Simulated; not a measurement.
# CdO: short molecular dynamics of a 24-atom cell

How do the atoms of CdO (CsCl type) move when started on their sites? Runs: PBEsol, 30 steps of 3 fs under a Langevin thermostat at 100 K; PBE, 20 steps of 1.5 fs under a Langevin thermostat and barostat at 1000 K. The cell is a 2×2×3 supercell of the structure relaxed with r2SCAN.

All numbers below are computed with an electronic-structure code (DFT, plane waves, PAW, no spin polarisation).

### 1 The system as given

The cell holds 24 atoms (Cd12O12): a = 5.777 Å, b = 5.777 Å, c = 8.666 Å, α = 90.00°, β = 90.00°, γ = 90.00°.

Its coordinates follow in the input file.

### 2 Run 1: PBEsol

The input, input.yaml:

```yaml
crystal:
  lattice:
    - [5.7771477531, 0.0, 0.0]
    - [0.0, 5.7771477531, 0.0]
    - [0.0, 0.0, 8.6657216297]
  atoms:
    - { symbol: Cd, position: [0.0, 0.0, 0.0] }
    - { symbol: O, position: [0.25, 0.25, 0.1666666667] }
    - { symbol: Cd, position: [0.0, 0.0, 0.3333333333] }
    - { symbol: O, position: [0.25, 0.25, 0.5] }
    - { symbol: Cd, position: [0.0, 0.0, 0.6666666667] }
    - { symbol: O, position: [0.25, 0.25, 0.8333333333] }
    - { symbol: Cd, position: [0.0, 0.5, 0.0] }
    - { symbol: O, position: [0.25, 0.75, 0.1666666667] }
    - { symbol: Cd, position: [0.0, 0.5, 0.3333333333] }
    - { symbol: O, position: [0.25, 0.75, 0.5] }
    - { symbol: Cd, position: [0.0, 0.5, 0.6666666667] }
    - { symbol: O, position: [0.25, 0.75, 0.8333333333] }
    - { symbol: Cd, position: [0.5, 0.0, 0.0] }
    - { symbol: O, position: [0.75, 0.25, 0.1666666667] }
    - { symbol: Cd, position: [0.5, 0.0, 0.3333333333] }
    - { symbol: O, position: [0.75, 0.25, 0.5] }
    - { symbol: Cd, position: [0.5, 0.0, 0.6666666667] }
    - { symbol: O, position: [0.75, 0.25, 0.8333333333] }
    - { symbol: Cd, position: [0.5, 0.5, 0.0] }
    - { symbol: O, position: [0.75, 0.75, 0.1666666667] }
    - { symbol: Cd, position: [0.5, 0.5, 0.3333333333] }
    - { symbol: O, position: [0.75, 0.75, 0.5] }
    - { symbol: Cd, position: [0.5, 0.5, 0.6666666667] }
    - { symbol: O, position: [0.75, 0.75, 0.8333333333] }
kpoints:
  mp_grid: { grid: [2, 2, 2] }
hamiltonian:
  xc: pbesol
scf:
  occupations: { method: fermi_dirac, width: 0.02 }
md:
  ensemble: nvt_langevin
  temperature: 100
  timestep: 3.0
  n_steps: 30
  initial_velocities: maxwell_boltzmann
  seed: 7332
```

Started as:

```
dft run input.yaml --threads 4 --pin off --max-ram 3686MiB --backend cpu --events-out ev --progress --plain --runs-dir out
```

The log of the run (excerpt; [...] marks lines left out):

```text
Warning: md: disabling space-group detection — thermal motion breaks the input geometry's symmetry, so no spatial operation reduces the k-mesh or symmetrises the density; time reversal is kept, so that k and −k are solved as one point where they differ and the mesh holds both, and exact [...]
Warning: RAYON_NUM_THREADS=4 ignored (pool sized by the plan → 4); use --threads N
[...]
Pseudopotentials: kind: paw
Pseudopotential: Cd, paw, valence charge 20, recommended cutoff 420 eV (normal), Cd.paw
Pseudopotential: O, paw, valence charge 6, recommended cutoff 420 eV (normal), O.paw
Functional definition: PBEsol
[...]
Crystal: 24 atoms, lattice volume = 289.222 Å³
Basis set: ecut = 420 eV, 5673 PW (Γ), exchange–correlation on 80×80×120 points (8 copies of the dense FFT grid, shifted against one another)
Bands: 188, of which v1, the nominal top of the filled ones, is band 156 counted from 1 (155 counted from 0)
Symmetry: 1 space group operations
k-points: 8
[...]
SCF iter   1: F=—  HF=-104924.472358 eV  |F-HF|=—  |Δ(HF+E_count)|=         —  Δρ=1.49e-2  dr2=5.26e-1  ethr=1.77e-3  ⟨swp⟩=5.4  Hψ=4772  notcnv=0  defer=17
[...]
md step     0: t =     0.00 fs  T =    95.8 K  F+E_penalty+E_count = -104924.33125077 eV  E_kin = 0.297298 eV  (7 SCF iters)
[...]
md step     7: t =    21.00 fs  T =    84.3 K  F+E_penalty+E_count = -104924.25948809 eV  E_kin = 0.261576 eV  (5 SCF iters)
[...]
md step    14: t =    42.00 fs  T =   145.0 K  F+E_penalty+E_count = -104924.48616745 eV  E_kin = 0.449806 eV  (5 SCF iters)
[...]
md step    21: t =    63.00 fs  T =   248.9 K  F+E_penalty+E_count = -104924.83623128 eV  E_kin = 0.772258 eV  (6 SCF iters)
[...]
md step    28: t =    84.00 fs  T =   187.5 K  F+E_penalty+E_count = -104924.93243902 eV  E_kin = 0.581774 eV  (5 SCF iters)
md step    29: t =    87.00 fs  T =   185.1 K  F+E_penalty+E_count = -104924.93758196 eV  E_kin = 0.574316 eV  (5 SCF iters)
[...]
md step    30: t =    90.00 fs  T =   181.1 K  F+E_penalty+E_count = -104924.93599357 eV  E_kin = 0.561688 eV  (6 SCF iters)
SCF converged after 6 iterations
Free energy (F): -104924.935994 eV
[...]
E sigma→0 (E₀):  -104924.933535 eV
Entropy (-TS):   -0.004916 eV (-0.205 meV/atom)
Fermi energy:    13.878186 eV
[...]
--- Forces (eV/Å), atoms counted from 1 ---
  atom   1  Cd    -0.67279488     0.51658241    -0.24342723
  atom   2  O      0.18681772     0.40854803     0.39025850
  atom   3  Cd    -0.20790406    -0.18485829    -0.19938530
  atom   4  O     -0.19585457    -0.17258977     0.00227015
  atom   5  Cd     0.20976088     0.22006004     0.48245852
  atom   6  O      0.14239240    -0.00358274    -0.03780618
  atom   7  Cd     0.13464380     0.37726111     0.29516594
  atom   8  O     -0.37361449     0.15413163    -0.45088612
[...]
--- MD trajectory: 30 steps, t = 0.0 → 90.0 fs ---
  final state: T = 181.1 K   F+E_penalty+E_count = -104924.93599357 eV   E_kin = 0.561688 eV
```

It took 4.5 min on 4 threads of Arm Neoverse N1, shared host; peak memory 1.5 GiB.

### 3 Frames and traces

The trajectory, every 2 steps (energies from step 0); msd is the mean square displacement from the start, the centre of mass held:

| time (fs) | T (K) | potential energy change (meV/atom) | msd O (Å²) | msd Cd (Å²) |
| --- | --- | --- | --- | --- |
| 0.0 | 96 | 0.0 | 0.000 | 0.000 |
| 6.0 | 96 | 0.6 | 0.001 | 0.000 |
| 12.0 | 96 | 1.9 | 0.002 | 0.000 |
| 18.0 | 98 | 2.8 | 0.004 | 0.001 |
| 24.0 | 89 | 2.8 | 0.007 | 0.001 |
| 30.0 | 90 | 1.0 | 0.011 | 0.002 |
| 36.0 | 108 | -2.1 | 0.015 | 0.002 |
| 42.0 | 145 | -6.5 | 0.022 | 0.003 |
| 48.0 | 191 | -11.4 | 0.032 | 0.003 |
| 54.0 | 218 | -16.4 | 0.047 | 0.004 |
| 60.0 | 241 | -19.9 | 0.067 | 0.004 |
| 66.0 | 245 | -21.9 | 0.091 | 0.005 |
| 72.0 | 217 | -23.1 | 0.116 | 0.006 |
| 78.0 | 199 | -24.2 | 0.139 | 0.007 |
| 84.0 | 188 | -25.0 | 0.158 | 0.008 |
| 90.0 | 181 | -25.2 | 0.173 | 0.009 |

time (fs), T (K) and a bar:
```
      0.0         96 ###
      3.0         94 ###
      9.0        102 ####
     12.0         96 ###
     15.0         92 ##
     21.0         84 #
     24.0         89 ##
     27.0         78 
     30.0         90 ##
     36.0        108 #####
     39.0        130 #########
     42.0        145 ############
     48.0        191 ####################
     51.0        210 #######################
     54.0        218 #########################
     60.0        241 #############################
     63.0        249 ##############################
     66.0        245 #############################
     69.0        223 #########################
     75.0        206 #######################
     78.0        199 #####################
     81.0        196 #####################
     87.0        185 ###################
     90.0        181 ##################
```

Pair distribution over the second half of the run:

| r (Å) | g Cd–Cd | g Cd–O | g O–O |
| --- | --- | --- | --- |
| 0.68 | 0.00 | 0.00 | 0.00 |
| 0.84 | 0.00 | 0.00 | 0.00 |
| 1.00 | 0.00 | 0.00 | 0.00 |
| 1.16 | 0.00 | 0.00 | 0.00 |
| 1.32 | 0.00 | 0.00 | 0.00 |
| 1.48 | 0.00 | 0.00 | 0.00 |
| 1.64 | 0.00 | 0.00 | 0.00 |
| 1.80 | 0.00 | 0.00 | 0.00 |
| 1.96 | 0.00 | 0.04 | 0.00 |
| 2.12 | 0.00 | 0.97 | 0.00 |
| 2.28 | 0.00 | 2.99 | 0.00 |
| 2.44 | 0.00 | 4.69 | 0.00 |
| 2.60 | 0.00 | 4.41 | 0.00 |
| 2.76 | 2.07 | 1.69 | 1.04 |

First peaks of g(r) (not always the tallest), and, where a minimum follows, the mean number of second-named atoms round a first-named one up to the next minimum:

| pair | peak (Å) | height | minimum (Å) | neighbours |
| --- | --- | --- | --- | --- |
| Cd–O | 2.52 | 4.8 | - | - |

### 4 Frames from the trajectory

Extended XYZ, with forces in eV/Å:

```xyz
24
Lattice="5.777 0.000 0.000 0.000 5.777 0.000 0.000 0.000 8.666" Properties=species:S:1:pos:R:3:forces:R:3 pbc="T T T" time_fs=24.0 T=89 dE=0.0670
Cd    0.017   -0.021   -0.027   -0.060    0.106    0.135
O     1.421    1.397    1.489    0.176   -0.006   -0.309
Cd    0.001    0.003    2.882   -0.037    0.076   -0.190
O     1.482    1.406    4.251    0.083   -0.089    0.525
Cd    0.000   -0.043    5.770   -0.092    0.075   -0.031
O     1.422    1.507    7.260    0.057   -0.094   -0.250
Cd    0.008    2.878    0.031   -0.272   -0.076   -0.032
O     1.441    4.302    1.488    0.320   -0.157   -0.027
Cd   -0.003    2.918    2.905    0.006   -0.163   -0.167
O     1.449    4.237    4.335   -0.033    0.174    0.375
Cd    0.010    2.880    5.758   -0.081   -0.196    0.204
O     1.401    4.346    7.247    0.104    0.291   -0.034
Cd    2.897   -0.001   -0.006    0.092    0.088    0.164
O     4.355    1.458    1.441   -0.260    0.419    0.072
Cd    2.880    0.019    2.911    0.075   -0.230   -0.261
O     4.376    1.280    4.323    0.068    0.226    0.275
Cd    2.875    0.062    5.780    0.065   -0.234    0.075
O     4.319    1.461    7.234   -0.089    0.010   -0.129
Cd    2.856    2.905    0.007    0.245   -0.075    0.144
O     4.383    4.401    1.370   -0.204   -0.064   -0.038
Cd    2.895    2.881    2.903    0.000    0.065   -0.138
O     4.329    4.268    4.290   -0.051   -0.478   -0.081
Cd    2.894    2.896    5.800    0.078    0.288   -0.022
O     4.317    4.340    7.183   -0.188    0.045   -0.259
24
Lattice="5.777 0.000 0.000 0.000 5.777 0.000 0.000 0.000 8.666" Properties=species:S:1:pos:R:3:forces:R:3 pbc="T T T" time_fs=45.0 T=161 dE=-0.2138
Cd    0.024   -0.029   -0.037    0.025    0.202   -0.044
O     1.456    1.316    1.442   -0.095   -0.185   -0.243
Cd    0.000    0.016    2.863   -0.070    0.063   -0.164
O     1.547    1.373    4.288    0.056    0.201    0.115
Cd   -0.001   -0.070    5.767   -0.055    0.076   -0.001
O     1.406    1.529    7.234   -0.018    0.102   -0.140
Cd   -0.006    2.870    0.044   -0.200   -0.091   -0.174
O     1.505    4.238    1.531    0.135   -0.352    0.146
Cd   -0.006    2.932    2.920    0.156   -0.197   -0.254
O     1.406    4.243    4.406   -0.105    0.181    0.201
Cd    0.007    2.868    5.751   -0.027   -0.305    0.357
O     1.390    4.392    7.253    0.144    0.223    0.366
Cd    2.905   -0.002    0.004    0.069    0.157   -0.022
O     4.340    1.594    1.486   -0.072    0.371    0.187
Cd    2.866    0.037    2.919    0.222   -0.386   -0.273
O     4.430    1.191    4.360    0.210   -0.132    0.099
Cd    2.863    0.100    5.777    0.084   -0.486    0.287
O     4.302    1.477    7.224   -0.104   -0.005    0.256
Cd    2.843    2.917    0.021    0.203   -0.154    0.045
O     4.404    4.470    1.289    0.031    0.368   -0.105
Cd    2.892    2.883    2.927   -0.175    0.027   -0.180
O     4.301    4.117    4.237   -0.149   -0.253   -0.303
Cd    2.904    2.894    5.815   -0.048    0.490    0.025
O     4.306    4.349    7.079   -0.216    0.085   -0.181
24
Lattice="5.777 0.000 0.000 0.000 5.777 0.000 0.000 0.000 8.666" Properties=species:S:1:pos:R:3:forces:R:3 pbc="T T T" time_fs=66.0 T=245 dE=-0.5257
Cd    0.036   -0.028   -0.056    0.257    0.491   -0.508
O     1.453    1.209    1.368   -0.069   -0.380    0.045
Cd    0.017    0.037    2.840   -0.144    0.031   -0.157
O     1.629    1.389    4.375    0.074    0.572   -0.657
Cd    0.005   -0.100    5.761    0.160    0.071    0.388
O     1.373    1.592    7.167   -0.032    0.317    0.063
Cd   -0.039    2.841    0.037    0.025    0.040   -0.232
O     1.568    4.088    1.583   -0.236   -0.037    0.233
Cd   -0.010    2.947    2.932    0.551   -0.119   -0.218
O     1.356    4.335    4.500   -0.163   -0.038   -0.170
Cd    0.020    2.848    5.755   -0.081   -0.359    0.294
O     1.421    4.480    7.344    0.069   -0.005    0.429
Cd    2.906   -0.009    0.012   -0.005    0.321   -0.374
O     4.339    1.803    1.580    0.003   -0.210   -0.029
Cd    2.855    0.032    2.926    0.331   -0.292   -0.194
O     4.519    1.074    4.411    0.045   -0.147   -0.336
Cd    2.865    0.112    5.761    0.109   -0.582    0.630
O     4.293    1.488    7.269   -0.213    0.060    0.548
Cd    2.837    2.923    0.026    0.068   -0.270   -0.124
O     4.443    4.603    1.150   -0.063    0.185    0.501
Cd    2.880    2.889    2.933   -0.920   -0.622   -0.322
O     4.224    3.931    4.149    0.432    0.657    0.301
Cd    2.921    2.903    5.832   -0.214    0.369   -0.005
O     4.261    4.380    6.938    0.018   -0.054   -0.106
24
Lattice="5.777 0.000 0.000 0.000 5.777 0.000 0.000 0.000 8.666" Properties=species:S:1:pos:R:3:forces:R:3 pbc="T T T" time_fs=90.0 T=181 dE=-0.6047
Cd    0.074   -0.025   -0.096   -0.673    0.517   -0.243
O     1.437    1.010    1.334    0.187    0.409    0.390
Cd    0.030    0.056    2.812   -0.208   -0.185   -0.199
O     1.734    1.544    4.324   -0.196   -0.173    0.002
Cd    0.019   -0.134    5.768    0.210    0.220    0.482
O     1.314    1.726    7.155    0.142   -0.004   -0.038
Cd   -0.069    2.815    0.007    0.135    0.377    0.295
O     1.528    3.955    1.653   -0.374    0.154   -0.451
Cd   -0.004    2.955    2.950    0.236    0.053    0.057
O     1.322    4.403    4.546    0.331   -0.010   -0.164
Cd    0.031    2.820    5.757   -0.372   -0.202   -0.266
O     1.488    4.581    7.504    0.185   -0.628   -0.614
Cd    2.910    0.001    0.011    0.710    0.391   -0.243
O     4.352    1.947    1.632   -0.060   -0.492   -0.414
Cd    2.854   -0.003    2.923    0.470   -0.324   -0.136
O     4.575    0.942    4.387   -0.242    0.604   -0.095
Cd    2.865    0.113    5.754   -0.069   -0.156    0.292
O     4.239    1.520    7.404   -0.327    0.047    0.068
Cd    2.839    2.924    0.021   -0.138   -0.104    0.251
O     4.457    4.757    1.192   -0.256   -0.134    0.496
Cd    2.832    2.875    2.940    0.089   -0.401    0.044
O     4.230    3.930    4.158    0.193    0.142    0.224
Cd    2.936    2.934    5.854   -0.211    0.198   -0.254
O     4.247    4.445    6.837    0.236   -0.300    0.515
```

### 5 Run 2: PBE

input.yaml, as its differences from that of step 2:

```diff
@@ -33,11 +33,11 @@
 hamiltonian:
-  xc: pbesol
+  xc: pbe
 scf:
-  occupations: { method: fermi_dirac, width: 0.02 }
+  occupations: { method: fermi_dirac, width: 0.086 }
 md:
-  ensemble: nvt_langevin
-  temperature: 100
-  timestep: 3.0
-  n_steps: 30
+  ensemble: npt_langevin
+  temperature: 1000
+  timestep: 1.5
+  n_steps: 20
   initial_velocities: maxwell_boltzmann
-  seed: 7332
+  seed: 6834
```

Started as:

```
dft run input.yaml --threads 4 --pin off --max-ram 3686MiB --backend cpu --events-out ev --progress --plain --runs-dir out
```

The log of the run (excerpt; [...] marks lines left out):

```text
Warning: md: disabling space-group detection — thermal motion breaks the input geometry's symmetry, so no spatial operation reduces the k-mesh or symmetrises the density; time reversal is kept, so that k and −k are solved as one point where they differ and the mesh holds both, and exact [...]
Warning: RAYON_NUM_THREADS=4 ignored (pool sized by the plan → 4); use --threads N
[...]
[... 3 set-up lines as earlier in the session ...]
Functional definition: PBE
[...]
Crystal: 24 atoms, lattice volume = 289.222 Å³
Basis set: ecut = 420 eV (smoothed over ±3.0 %; plane waves to 437.0 eV, density to 1747.9 eV), 5977 PW (Γ), exchange–correlation on 80×80×120 points (8 copies of the dense FFT grid, shifted against one another)
Bands: 188, of which v1, the nominal top of the filled ones, is band 156 counted from 1 (155 counted from 0)
[... 1 set-up line as earlier in the session ...]
k-points: 8
[...]
SCF iter   1: F=—  HF=-105847.137008 eV  |F-HF|=—  |Δ(HF+E_count)|=         —  Δρ=2.79e-3  dr2=1.52e-2  ethr=1.77e-3  ⟨swp⟩=5.0  Hψ=4782  notcnv=0  defer=21
[...]
md step     0: t =     0.00 fs  T =   958.3 K  F+E_penalty+E_count = -105847.13561943 eV  E_kin = 2.972980 eV  conserved = -105844.65100057 eV  P_inst = 7.7779 GPa  V = 289.2222 Å³  selection 1  (6 SCF iters)
[...]
md step     3: t =     4.50 fs  T =   896.1 K  F+E_penalty+E_count = -105847.04287334 eV  E_kin = 2.780041 eV  conserved = -105844.65056322 eV  P_inst = 7.8652 GPa  V = 289.3230 Å³  selection 1  (6 SCF iters)
md step     4: t =     6.00 fs  T =   891.6 K  F+E_penalty+E_count = -105846.98045818 eV  E_kin = 2.765901 eV  conserved = -105844.65042783 eV  P_inst = 7.9150 GPa  V = 289.5073 Å³  selection 1  (6 SCF iters)
```

### 6 More of the same log: npt_langevin at 1000 K

The log, continued (excerpt; [...] marks lines left out):

```text
md step     5: t =     7.50 fs  T =   875.9 K  F+E_penalty+E_count = -105846.90412256 eV  E_kin = 2.717230 eV  conserved = -105844.65041342 eV  P_inst = 7.9473 GPa  V = 289.7641 Å³  selection 1  (5 SCF iters)
[...]
md step     9: t =    13.50 fs  T =   755.5 K  F+E_penalty+E_count = -105846.57823664 eV  E_kin = 2.343819 eV  conserved = -105844.64912452 eV  P_inst = 7.8319 GPa  V = 291.4734 Å³  selection 1  (5 SCF iters)
[...]
md step    13: t =    19.50 fs  T =   625.4 K  F+E_penalty+E_count = -105846.39935201 eV  E_kin = 1.940114 eV  conserved = -105844.64907865 eV  P_inst = 7.0862 GPa  V = 294.4373 Å³  selection 1  (5 SCF iters)
[...]
md step    17: t =    25.50 fs  T =   685.6 K  F+E_penalty+E_count = -105846.52837687 eV  E_kin = 2.126929 eV  conserved = -105844.64966035 eV  P_inst = 5.3824 GPa  V = 299.3287 Å³  selection 1  (5 SCF iters)
[...]
  atom   4  O      1.32288779    -0.50036994     0.31030354
  atom   5  Cd     0.38954585     0.01845421    -0.36861919
  atom   6  O     -0.18995692    -0.53764167    -0.26754305
  atom   7  Cd     0.19441980    -0.13162276     0.65391056
  atom   8  O      0.17207651     0.18471976     0.03853635
[...]
--- Stress (GPa, compression-positive) ---
        4.205502       0.282753      -0.038712
        0.282753       2.678881      -0.150898
       -0.038712      -0.150898       2.197533
  P = ⅓ Tr σ = 3.0273 GPa (30.273 kbar)
--- MD trajectory: 20 steps, t = 0.0 → 30.0 fs ---
  final state: T = 770.4 K   F+E_penalty+E_count = -105846.81537846 eV   E_kin = 2.390039 eV
  conserved energy: peak-to-peak 1.949e-3 eV (8.120e-5 eV/atom) over 30.0 fs
  cell: V = 303.5740 Å³ at the end; means of 21 rows, the approach among them: V = 293.7156 Å³, P_inst = 6.9526 GPa
  mean static stress (GPa): xx 6.6500  yy 6.1300  zz 5.4489  yz -0.0567  xz 0.0214  xy 0.1204
  the result is of one more SCF, on plane waves selected at the last cell: its energy does not rank with the rows'
```

It took 3.5 min on 4 threads of Arm Neoverse N1, shared host; peak memory 1.6 GiB.

### 7 The trajectory

Every step; energies are changes from step 0; msd is the mean square displacement from the start, the centre of mass held:

| time (fs) | T (K) | potential energy change (meV/atom) | conserved energy change (meV/atom) | volume (Å³/atom) | pressure (GPa) | msd O (Å²) | msd Cd (Å²) |
| --- | --- | --- | --- | --- | --- | --- | --- |
| 0.0 | 958 | 0.0 | 0.00 | 12.05 | 7.8 | 0.000 | 0.000 |
| 1.5 | 952 | 0.4 | 0.01 | 12.05 | 7.8 | 0.000 | 0.000 |
| 3.0 | 944 | 1.8 | 0.01 | 12.05 | 7.8 | 0.001 | 0.000 |
| 4.5 | 896 | 3.9 | 0.02 | 12.06 | 7.9 | 0.002 | 0.001 |
| 6.0 | 892 | 6.5 | 0.02 | 12.06 | 7.9 | 0.004 | 0.001 |
| 7.5 | 876 | 9.6 | 0.02 | 12.07 | 7.9 | 0.006 | 0.001 |
| 9.0 | 878 | 13.3 | 0.03 | 12.09 | 8.0 | 0.009 | 0.002 |
| 10.5 | 811 | 16.9 | 0.05 | 12.10 | 7.9 | 0.011 | 0.003 |
| 12.0 | 748 | 20.2 | 0.07 | 12.12 | 7.9 | 0.014 | 0.003 |
| 13.5 | 756 | 23.2 | 0.08 | 12.14 | 7.8 | 0.017 | 0.004 |
| 15.0 | 792 | 26.1 | 0.07 | 12.17 | 7.8 | 0.020 | 0.005 |
| 16.5 | 721 | 28.4 | 0.08 | 12.20 | 7.6 | 0.023 | 0.006 |
| 18.0 | 659 | 29.9 | 0.08 | 12.23 | 7.4 | 0.026 | 0.007 |
| 19.5 | 625 | 30.7 | 0.08 | 12.27 | 7.1 | 0.029 | 0.008 |
| 21.0 | 611 | 30.6 | 0.07 | 12.31 | 6.7 | 0.032 | 0.009 |
| 22.5 | 607 | 29.8 | 0.08 | 12.36 | 6.3 | 0.035 | 0.010 |
| 24.0 | 632 | 28.2 | 0.06 | 12.42 | 5.9 | 0.037 | 0.011 |
| 25.5 | 686 | 25.3 | 0.06 | 12.47 | 5.4 | 0.040 | 0.012 |
| 27.0 | 697 | 21.5 | 0.04 | 12.53 | 4.8 | 0.043 | 0.014 |
| 28.5 | 775 | 17.3 | 0.02 | 12.59 | 4.4 | 0.046 | 0.015 |
| 30.0 | 770 | 13.3 | 0.01 | 12.65 | 3.9 | 0.049 | 0.016 |

time (fs), T (K) and a bar:
```
      0.0        958 ##############################
      1.5        952 #############################
      3.0        944 #############################
      4.5        896 #########################
      6.0        892 ########################
      7.5        876 #######################
      9.0        878 #######################
     10.5        811 #################
     12.0        748 ############
     13.5        756 #############
     15.0        792 ################
     16.5        721 ##########
     18.0        659 ####
     19.5        625 ##
     21.0        611 
     22.5        607 
     24.0        632 ##
     25.5        686 #######
     27.0        697 ########
     28.5        775 ##############
     30.0        770 ##############
```

Pair distribution over the second half of the run:

| r (Å) | g Cd–Cd | g Cd–O | g O–O |
| --- | --- | --- | --- |
| 0.68 | 0.00 | 0.00 | 0.00 |
| 0.84 | 0.00 | 0.00 | 0.00 |
| 1.00 | 0.00 | 0.00 | 0.00 |
| 1.16 | 0.00 | 0.00 | 0.00 |
| 1.32 | 0.00 | 0.00 | 0.00 |
| 1.48 | 0.00 | 0.00 | 0.00 |
| 1.64 | 0.00 | 0.00 | 0.00 |
| 1.80 | 0.00 | 0.00 | 0.00 |
| 1.96 | 0.00 | 0.00 | 0.00 |
| 2.12 | 0.00 | 0.00 | 0.00 |
| 2.28 | 0.00 | 1.68 | 0.00 |
| 2.44 | 0.00 | 6.08 | 0.00 |
| 2.60 | 0.01 | 6.20 | 0.57 |
| 2.76 | 2.15 | 1.33 | 2.50 |

First peaks of g(r) (not always the tallest), and, where a minimum follows, the mean number of second-named atoms round a first-named one up to the next minimum:

| pair | peak (Å) | height | minimum (Å) | neighbours |
| --- | --- | --- | --- | --- |
| Cd–O | 2.52 | 7.1 | - | - |

[end of part 1 of 2]
